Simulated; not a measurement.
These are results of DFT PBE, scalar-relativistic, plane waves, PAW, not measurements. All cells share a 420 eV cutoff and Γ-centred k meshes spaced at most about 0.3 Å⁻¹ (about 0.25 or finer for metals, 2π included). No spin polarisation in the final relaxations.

Each of these unrelaxed guesses is relaxed in cell and atoms within its symmetry. A guess keeps its type if space group and coordination stay and the shape of the cell changes little (axis ratios within about 15 %, angles within 6°); the volume may change.

1. Be3F2

```cif
data_structure
_symmetry_space_group_name_H-M 'R-3m:H'
_symmetry_Int_Tables_number 166
_cell_length_a 2.7953
_cell_length_b 2.7953
_cell_length_c 20.6386
_cell_angle_alpha 90.000
_cell_angle_beta 90.000
_cell_angle_gamma 120.000
_cell_volume 139.66
loop_
_atom_site_label
_atom_site_type_symbol
_atom_site_symmetry_multiplicity
_atom_site_Wyckoff_symbol
_atom_site_fract_x
_atom_site_fract_y
_atom_site_fract_z
_atom_site_occupancy
Be1 Be 6 c 0.00000 0.00000 0.78255 1
Be2 Be 3 a 0.00000 0.00000 0.00000 1
F1 F 6 c 0.66667 0.33333 0.93754 1
```

2. GePd3

```cif
data_structure
_symmetry_space_group_name_H-M 'P6_3/mmc'
_symmetry_Int_Tables_number 194
_cell_length_a 6.1580
_cell_length_b 6.1580
_cell_length_c 4.9452
_cell_angle_alpha 90.000
_cell_angle_beta 90.000
_cell_angle_gamma 120.000
_cell_volume 162.40
loop_
_atom_site_label
_atom_site_type_symbol
_atom_site_symmetry_multiplicity
_atom_site_Wyckoff_symbol
_atom_site_fract_x
_atom_site_fract_y
_atom_site_fract_z
_atom_site_occupancy
Ge1 Ge 2 d 0.33333 0.66667 0.75000 1
Pd1 Pd 6 h 0.16689 0.33378 0.25000 1
```

3. MgSi4N

```cif
data_structure
_symmetry_space_group_name_H-M 'P6/mmm'
_symmetry_Int_Tables_number 191
_cell_length_a 3.4160
_cell_length_b 3.4160
_cell_length_c 7.4284
_cell_angle_alpha 90.000
_cell_angle_beta 90.000
_cell_angle_gamma 120.000
_cell_volume 75.07
loop_
_atom_site_label
_atom_site_type_symbol
_atom_site_symmetry_multiplicity
_atom_site_Wyckoff_symbol
_atom_site_fract_x
_atom_site_fract_y
_atom_site_fract_z
_atom_site_occupancy
Mg1 Mg 1 b 0.00000 0.00000 0.50000 1
Si1 Si 4 h 0.33333 0.66667 0.73775 1
N1 N 1 a 0.00000 0.00000 0.00000 1
```

Question: Which guesses survive the relaxation?

Answer: Guess 2 keeps its type.

```tsv
guess	kept	start group	end group	V start (Å³/atom)	V end	b/a and c/a, end over start	nearest neighbours start	nearest neighbours end
1	no	R-3m	R-3m	9.3	13.0	1.00, 2.01	Be 3/6, F 6	Be 3/6, F 3
2	yes	P6_3/mmc	P6_3/mmc	20.3	15.2	1.00, 0.98	Ge 12, Pd 12	Ge 12, Pd 12
3	no	P6/mmm	P6/mmm	12.5	14.5	1.00, 0.60	Mg 12, N 12, Si 3	Mg 14, N 14, Si 4
```

Neighbours count within 15 % of an atom's shortest distance; end groups are read at 0.02 Å (0.05 Å in metals).

No dispersion correction is applied, so the spacing and binding between layers, chains or molecules are poorly described (Be3F2 R-3m). Cells relaxed within their symmetry can be saddle points.

In counts of neighbours, a slash parts the counts of unlike sites.

Timing: 3 of the runs behind this (PBE cell relaxation; inputs of 5 to 8 atoms) took 37 s to 3.3 min of wall time each, on one thread of Arm Neoverse V2. Launch command: `dft run input.yaml --threads 1 --pin off --max-ram 2560MiB --backend cpu --events-out ev --progress --plain --runs-dir out`. The hosts were shared with other jobs. The program was a development build.
